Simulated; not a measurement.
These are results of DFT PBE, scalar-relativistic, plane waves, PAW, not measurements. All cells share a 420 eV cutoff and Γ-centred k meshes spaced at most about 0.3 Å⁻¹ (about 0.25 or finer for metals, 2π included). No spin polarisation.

All energies are static (0 K, no zero-point motion).

Two forms of GaP2 were relaxed alike.

A.

```yaml
crystal:
  lattice:
    - [-3.68908, 3.68908, 2.30947]
    - [3.68908, -3.68908, 2.30947]
    - [3.68908, 3.68908, -2.30947]
  atoms:
    - { symbol: Ga, position: [0.75000, 0.25000, 0.50000] }
    - { symbol: Ga, position: [0.00000, 0.00000, 0.00000] }
    - { symbol: P, position: [0.37500, 0.55912, 0.68412] }
    - { symbol: P, position: [0.30912, 0.12500, 0.68412] }
    - { symbol: P, position: [0.87500, 0.69088, 0.31588] }
    - { symbol: P, position: [0.44088, 0.62500, 0.31588] }
```

B.

```yaml
crystal:
  lattice:
    - [4.96015, 0.00000, 0.00000]
    - [0.00000, 6.12563, 0.00000]
    - [0.00000, 0.00000, 3.64092]
  atoms:
    - { symbol: Ga, position: [0.50000, 0.00000, 0.50000] }
    - { symbol: Ga, position: [0.00000, 0.50000, 0.00000] }
    - { symbol: P, position: [0.16578, 0.10692, 0.00000] }
    - { symbol: P, position: [0.83422, 0.89308, 0.00000] }
    - { symbol: P, position: [0.66578, 0.39308, 0.50000] }
    - { symbol: P, position: [0.33422, 0.60692, 0.50000] }
```

Question: Which would you expect to be lower, and how large is the difference?

Answer: B is lower, by 17 meV/atom. A has space group I4_122 (No. 98), 21.0 Å³/atom and no gap on its mesh; B has the marcasite type, space group Pnnm (No. 58), 18.4 Å³/atom and no gap. Counting P atoms around Ga (those within 1.25 times the shortest such distance or 1.15 times the sum of covalent radii, 1.27 where that leaves under three), A has Ga 4 and B has Ga 6. A holds P–P chains (shortest 2.24 Å); B holds P–P pairs (shortest 2.10 Å). The denser one is the lower, and pressure would at first widen the difference. Both come from invented guesses.

For metals, differences of a few meV/atom aren't resolved. Cells relaxed within their symmetry can be saddle points.
